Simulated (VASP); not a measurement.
# Hf: vibrations from molecular dynamics

Hf, P6_3/mmc (no. 194), 180 atoms in the cell. PBE, molecular dynamics; PAW potentials Hf (PBE set).

Ensemble: NVE; Target temperature (K): 700; Forces from: machine-learned force field; Force field trained on: 36 atoms, 2x2x2 mesh.

## Input

INCAR.step1:
```
ML_LMLFF = T
ML_MODE = run
IBRION = 0
ISYM = 0
ML_OUTBLOCK = 10
TEBEG = 700
TEEND = 700
MDALGO = 3
LANGEVIN_GAMMA = 10
ISIF = 2
NSW = 3000
POTIM = 4.0
RANDOM_SEED = 764758 0 0
```

INCAR.step2:
```
ML_LMLFF = T
ML_MODE = run
IBRION = 0
ISYM = 0
ML_OUTBLOCK = 4
TEBEG = 700
TEEND = 700
MDALGO = 1
ANDERSEN_PROB = 0.0
ISIF = 2
NSW = 8192
POTIM = 4.0
RANDOM_SEED = 764758 0 0
```

KPOINTS:
```
k-points
0
Gamma
  1 1 1
```

POSCAR.step1:
```
Hf
1.0
   15.9835000000      0.0000000000      0.0000000000
    0.0000000000     16.6105404498      0.0000000000
    0.0000000000      0.0000000000     15.1734000000
Hf
180
Direct
    0.1000000000      0.0555555555      0.2500000000
    0.1000000000      0.0555555555      0.5833333333
    0.1000000000      0.0555555555      0.9166666667
    0.1000000000      0.3888888889      0.2500000000
    0.1000000000      0.3888888889      0.5833333333
    0.1000000000      0.3888888889      0.9166666667
    0.1000000000      0.7222222222      0.2500000000
    0.1000000000      0.7222222222      0.5833333333
    0.1000000000      0.7222222222      0.9166666667
    0.3000000000      0.0555555555      0.2500000000
    0.3000000000      0.0555555555      0.5833333333
    0.3000000000      0.0555555555      0.9166666667
    0.3000000000      0.3888888889      0.2500000000
    0.3000000000      0.3888888889      0.5833333333
    0.3000000000      0.3888888889      0.9166666667
    0.3000000000      0.7222222222      0.2500000000
    0.3000000000      0.7222222222      0.5833333333
    0.3000000000      0.7222222222      0.9166666667
    0.5000000000      0.0555555555      0.2500000000
    0.5000000000      0.0555555555      0.5833333333
    0.5000000000      0.0555555555      0.9166666667
    0.5000000000      0.3888888889      0.2500000000
    0.5000000000      0.3888888889      0.5833333333
    0.5000000000      0.3888888889      0.9166666667
    0.5000000000      0.7222222222      0.2500000000
    0.5000000000      0.7222222222      0.5833333333
    0.5000000000      0.7222222222      0.9166666667
    0.7000000000      0.0555555555      0.2500000000
    0.7000000000      0.0555555555      0.5833333333
    0.7000000000      0.0555555555      0.9166666667
    0.7000000000      0.3888888889      0.2500000000
    0.7000000000      0.3888888889      0.5833333333
    0.7000000000      0.3888888889      0.9166666667
    0.7000000000      0.7222222222      0.2500000000
    0.7000000000      0.7222222222      0.5833333333
    0.7000000000      0.7222222222      0.9166666667
    0.9000000000      0.0555555555      0.2500000000
    0.9000000000      0.0555555555      0.5833333333
    0.9000000000      0.0555555555      0.9166666667
    0.9000000000      0.3888888889      0.2500000000
    0.9000000000      0.3888888889      0.5833333333
    0.9000000000      0.3888888889      0.9166666667
    0.9000000000      0.7222222222      0.2500000000
    0.9000000000      0.7222222222      0.5833333333
    0.9000000000      0.7222222222      0.9166666667
    0.0000000000      0.2222222222      0.2500000000
    0.0000000000      0.2222222222      0.5833333333
    0.0000000000      0.2222222222      0.9166666667
    0.0000000000      0.5555555555      0.2500000000
    0.0000000000      0.5555555555      0.5833333333
    0.0000000000      0.5555555555      0.9166666667
    0.0000000000      0.8888888889      0.2500000000
    0.0000000000      0.8888888889      0.5833333333
    0.0000000000      0.8888888889      0.9166666667
    0.2000000000      0.2222222222      0.2500000000
    0.2000000000      0.2222222222      0.5833333333
    0.2000000000      0.2222222222      0.9166666667
    0.2000000000      0.5555555555      0.2500000000
    0.2000000000      0.5555555555      0.5833333333
    0.2000000000      0.5555555555      0.9166666667
    0.2000000000      0.8888888889      0.2500000000
    0.2000000000      0.8888888889      0.5833333333
    0.2000000000      0.8888888889      0.9166666667
    0.4000000000      0.2222222222      0.2500000000
    0.4000000000      0.2222222222      0.5833333333
    0.4000000000      0.2222222222      0.9166666667
    0.4000000000      0.5555555555      0.2500000000
    0.4000000000      0.5555555555      0.5833333333
    0.4000000000      0.5555555555      0.9166666667
[... 59 lines left out ...]
    0.8000000000      0.1111111111      0.7500000000
    0.8000000000      0.4444444445      0.0833333333
    0.8000000000      0.4444444445      0.4166666667
    0.8000000000      0.4444444445      0.7500000000
    0.8000000000      0.7777777778      0.0833333333
    0.8000000000      0.7777777778      0.4166666667
    0.8000000000      0.7777777778      0.7500000000
    0.1000000000      0.2777777778      0.0833333333
    0.1000000000      0.2777777778      0.4166666667
    0.1000000000      0.2777777778      0.7500000000
    0.1000000000      0.6111111111      0.0833333333
    0.1000000000      0.6111111111      0.4166666667
    0.1000000000      0.6111111111      0.7500000000
    0.1000000000      0.9444444444      0.0833333333
    0.1000000000      0.9444444444      0.4166666667
    0.1000000000      0.9444444444      0.7500000000
    0.3000000000      0.2777777778      0.0833333333
    0.3000000000      0.2777777778      0.4166666667
    0.3000000000      0.2777777778      0.7500000000
    0.3000000000      0.6111111111      0.0833333333
    0.3000000000      0.6111111111      0.4166666667
    0.3000000000      0.6111111111      0.7500000000
    0.3000000000      0.9444444444      0.0833333333
    0.3000000000      0.9444444444      0.4166666667
    0.3000000000      0.9444444444      0.7500000000
    0.5000000000      0.2777777778      0.0833333333
    0.5000000000      0.2777777778      0.4166666667
    0.5000000000      0.2777777778      0.7500000000
    0.5000000000      0.6111111111      0.0833333333
    0.5000000000      0.6111111111      0.4166666667
    0.5000000000      0.6111111111      0.7500000000
    0.5000000000      0.9444444444      0.0833333333
    0.5000000000      0.9444444444      0.4166666667
    0.5000000000      0.9444444444      0.7500000000
    0.7000000000      0.2777777778      0.0833333333
    0.7000000000      0.2777777778      0.4166666667
    0.7000000000      0.2777777778      0.7500000000
    0.7000000000      0.6111111111      0.0833333333
    0.7000000000      0.6111111111      0.4166666667
    0.7000000000      0.6111111111      0.7500000000
    0.7000000000      0.9444444444      0.0833333333
    0.7000000000      0.9444444444      0.4166666667
    0.7000000000      0.9444444444      0.7500000000
    0.9000000000      0.2777777778      0.0833333333
    0.9000000000      0.2777777778      0.4166666667
    0.9000000000      0.2777777778      0.7500000000
    0.9000000000      0.6111111111      0.0833333333
    0.9000000000      0.6111111111      0.4166666667
    0.9000000000      0.6111111111      0.7500000000
    0.9000000000      0.9444444444      0.0833333333
    0.9000000000      0.9444444444      0.4166666667
    0.9000000000      0.9444444444      0.7500000000
```

Commands (each step's output is kept before the next begins):
```
cat potpaw_PBE.64/Hf/POTCAR > POTCAR
cp ../ML_FF ML_FF
cp INCAR.step1 INCAR
cp POSCAR.step1 POSCAR
mpirun -np 8 vasp_std > vasp.out
cp CONTCAR POSCAR
cp ../ML_FF ML_FF
cp INCAR.step2 INCAR
mpirun -np 8 vasp_std > vasp.out
```

## Result

- Mean frequency (THz): 2.97
- Frequency under which 98 % lie (THz): 4.5
- Mean temperature (K): 671
- Standard error of the mean temperature (K): 0.4
- Spread of the conserved energy (meV/atom): 0.05
- Mean pressure (GPa): 0.92
- First-shell coordination: Hf-Hf 12.0

Course of the run:

| Time (fs) | Temperature (K) | Potential energy less the first (meV/atom) | Conserved energy less the first (meV/atom) |
|---|---|---|---|
| 16 | 663 | 0.0 | 0.00 |
| 2496 | 660 | 0.4 | -0.00 |
| 4976 | 659 | 0.6 | 0.00 |
| 7440 | 648 | 1.9 | 0.02 |
| 10192 | 689 | -3.3 | 0.01 |
| 12672 | 673 | -1.2 | 0.01 |
| 15152 | 656 | 1.0 | 0.00 |
| 17632 | 670 | -0.8 | 0.01 |
| 20112 | 689 | -3.3 | -0.00 |
| 22592 | 654 | 1.2 | -0.00 |
| 25344 | 651 | 1.6 | 0.00 |
| 27808 | 702 | -4.9 | -0.01 |
| 30288 | 685 | -2.7 | -0.01 |
| 32768 | 652 | 1.4 | 0.00 |

Spectrum of the velocities (1/THz):

| Frequency (THz) | Hf |
|---|---|
| 0.5 | 0.0036 |
| 1.5 | 0.1741 |
| 2.5 | 0.3074 |
| 3.5 | 0.3884 |
| 4.5 | 0.1149 |
| 5.5 | 0.0076 |
| 6.5 | 0.0029 |
| 7.5 | 0.0009 |

REPORT:
```
MDALGO =   1
         ANDERSEN_PROB =  0.00000000
               SCALING =       0
                 CNEXP =     9.000   14.000
           RANDOM_SEED =            764758                0                0

   original number of atomic DOF:        537
   number of independent constraints:      0
   number of active DOF:                 537

========================================
         MD step No.       4
========================================

  >Energies
                    E_tot             E_pot             E_kin               EPS                ES
   e_b>   -0.17619524E+04   -0.17773005E+04    0.15348122E+02    0.00000000E+00    0.00000000E+00

  >Temperature
               T_sim     T_inst
   tmprt>    700.000    663.339

  >Thermostat, num. of collisions:                0

           RANDOM_SEED =            764758             4320                0

[... steps left out ...]

========================================
         MD step No.    8192
========================================

  >Energies
                    E_tot             E_pot             E_kin               EPS                ES
   e_b>   -0.17619519E+04   -0.17770447E+04    0.15092793E+02    0.00000000E+00    0.00000000E+00

  >Temperature
               T_sim     T_inst
   tmprt>    700.000    652.304

  >Thermostat, num. of collisions:                0

           RANDOM_SEED =            764758           847360                8
```

REPORT.step1:
```
MDALGO =   3
        LANGEVIN_GAMMA =    10.000
               SCALING =       0
                 CNEXP =     9.000   14.000
           RANDOM_SEED =            764758                0                0

   original number of atomic DOF:        540
   number of independent constraints:      0
   number of active DOF:                 540

  Atomic velocities initialized by STEP_tb

========================================
         MD step No.      10
========================================

  >Energies
                    E_tot             E_pot             E_kin               EPS                ES
   e_b>   -0.17755995E+04   -0.17874901E+04    0.11890569E+02    0.00000000E+00    0.00000000E+00

  >Temperature
               T_sim     T_inst
   tmprt>    700.000    511.050

           RANDOM_SEED =            764758            11880                0

[... steps left out ...]

========================================
         MD step No.    3000
========================================

  >Energies
                    E_tot             E_pot             E_kin               EPS                ES
   e_b>   -0.17618943E+04   -0.17778529E+04    0.15958668E+02    0.00000000E+00    0.00000000E+00

  >Temperature
               T_sim     T_inst
   tmprt>    700.000    685.895

           RANDOM_SEED =            764758           241080                3
```

OSZICAR:
```
4 T=   663. E= -.17619524E+04 F= -.17773005E+04 E0= -.17773005E+04  EK= 0.15348E+02 SP= 0.00E+00 SK= 0.00E+00
      8 T=   636. E= -.17619515E+04 F= -.17766648E+04 E0= -.17766648E+04  EK= 0.14713E+02 SP= 0.00E+00 SK= 0.00E+00
     12 T=   616. E= -.17619508E+04 F= -.17761944E+04 E0= -.17761944E+04  EK= 0.14244E+02 SP= 0.00E+00 SK= 0.00E+00
     16 T=   611. E= -.17619506E+04 F= -.17760809E+04 E0= -.17760809E+04  EK= 0.14130E+02 SP= 0.00E+00 SK= 0.00E+00
     20 T=   623. E= -.17619513E+04 F= -.17763666E+04 E0= -.17763666E+04  EK= 0.14415E+02 SP= 0.00E+00 SK= 0.00E+00
     24 T=   647. E= -.17619520E+04 F= -.17769110E+04 E0= -.17769110E+04  EK= 0.14959E+02 SP= 0.00E+00 SK= 0.00E+00
     28 T=   673. E= -.17619526E+04 F= -.17775131E+04 E0= -.17775131E+04  EK= 0.15560E+02 SP= 0.00E+00 SK= 0.00E+00
     32 T=   694. E= -.17619530E+04 F= -.17780068E+04 E0= -.17780068E+04  EK= 0.16054E+02 SP= 0.00E+00 SK= 0.00E+00
     36 T=   707. E= -.17619531E+04 F= -.17783212E+04 E0= -.17783212E+04  EK= 0.16368E+02 SP= 0.00E+00 SK= 0.00E+00
     40 T=   713. E= -.17619534E+04 F= -.17784460E+04 E0= -.17784460E+04  EK= 0.16493E+02 SP= 0.00E+00 SK= 0.00E+00
[... left out ...]
   6932 T=   634. E= -.17619509E+04 F= -.17766200E+04 E0= -.17766200E+04  EK= 0.14669E+02 SP= 0.00E+00 SK= 0.00E+00
   7144 T=   676. E= -.17619529E+04 F= -.17775826E+04 E0= -.17775826E+04  EK= 0.15630E+02 SP= 0.00E+00 SK= 0.00E+00
   7352 T=   600. E= -.17619501E+04 F= -.17758372E+04 E0= -.17758372E+04  EK= 0.13887E+02 SP= 0.00E+00 SK= 0.00E+00
   7564 T=   647. E= -.17619519E+04 F= -.17769222E+04 E0= -.17769222E+04  EK= 0.14970E+02 SP= 0.00E+00 SK= 0.00E+00
   7772 T=   706. E= -.17619552E+04 F= -.17782922E+04 E0= -.17782922E+04  EK= 0.16337E+02 SP= 0.00E+00 SK= 0.00E+00
   7984 T=   721. E= -.17619539E+04 F= -.17786452E+04 E0= -.17786452E+04  EK= 0.16691E+02 SP= 0.00E+00 SK= 0.00E+00
   8192 T=   652. E= -.17619519E+04 F= -.17770447E+04 E0= -.17770447E+04  EK= 0.15093E+02 SP= 0.00E+00 SK= 0.00E+00
```

OSZICAR.step1:
```
10 T=   511. E= -.17755995E+04 F= -.17874901E+04 E0= -.17874901E+04  EK= 0.11891E+02 SP= 0.00E+00 SK= 0.00E+00
     20 T=   418. E= -.17703701E+04 F= -.17801000E+04 E0= -.17801000E+04  EK= 0.97299E+01 SP= 0.00E+00 SK= 0.00E+00
     30 T=   634. E= -.17648318E+04 F= -.17795749E+04 E0= -.17795749E+04  EK= 0.14743E+02 SP= 0.00E+00 SK= 0.00E+00
     40 T=   593. E= -.17644059E+04 F= -.17781925E+04 E0= -.17781925E+04  EK= 0.13787E+02 SP= 0.00E+00 SK= 0.00E+00
     50 T=   602. E= -.17634238E+04 F= -.17774387E+04 E0= -.17774387E+04  EK= 0.14015E+02 SP= 0.00E+00 SK= 0.00E+00
     60 T=   671. E= -.17614616E+04 F= -.17770841E+04 E0= -.17770841E+04  EK= 0.15623E+02 SP= 0.00E+00 SK= 0.00E+00
     70 T=   679. E= -.17606178E+04 F= -.17764266E+04 E0= -.17764266E+04  EK= 0.15809E+02 SP= 0.00E+00 SK= 0.00E+00
     80 T=   667. E= -.17596840E+04 F= -.17751938E+04 E0= -.17751938E+04  EK= 0.15510E+02 SP= 0.00E+00 SK= 0.00E+00
     90 T=   684. E= -.17580978E+04 F= -.17740031E+04 E0= -.17740031E+04  EK= 0.15905E+02 SP= 0.00E+00 SK= 0.00E+00
    100 T=   674. E= -.17587510E+04 F= -.17744440E+04 E0= -.17744440E+04  EK= 0.15693E+02 SP= 0.00E+00 SK= 0.00E+00
[... left out ...]
   2540 T=   595. E= -.17630442E+04 F= -.17768769E+04 E0= -.17768769E+04  EK= 0.13833E+02 SP= 0.00E+00 SK= 0.00E+00
   2620 T=   730. E= -.17600795E+04 F= -.17770730E+04 E0= -.17770730E+04  EK= 0.16993E+02 SP= 0.00E+00 SK= 0.00E+00
   2690 T=   736. E= -.17590123E+04 F= -.17761284E+04 E0= -.17761284E+04  EK= 0.17116E+02 SP= 0.00E+00 SK= 0.00E+00
   2770 T=   736. E= -.17601003E+04 F= -.17772187E+04 E0= -.17772187E+04  EK= 0.17118E+02 SP= 0.00E+00 SK= 0.00E+00
   2850 T=   660. E= -.17615989E+04 F= -.17769513E+04 E0= -.17769513E+04  EK= 0.15352E+02 SP= 0.00E+00 SK= 0.00E+00
   2920 T=   808. E= -.17593172E+04 F= -.17781266E+04 E0= -.17781266E+04  EK= 0.18809E+02 SP= 0.00E+00 SK= 0.00E+00
   3000 T=   686. E= -.17618943E+04 F= -.17778529E+04 E0= -.17778529E+04  EK= 0.15959E+02 SP= 0.00E+00 SK= 0.00E+00
```

Limits: the forces come from a machine-learned force field (ML_FF) trained on 36 atoms, 2x2x2 mesh in a run that isn't shown, not from a calculation at each step.

VASP 6.6.1 took 54 s on 8 cores (Intel Xeon Platinum 8559C (Emerald Rapids)), a shared host.
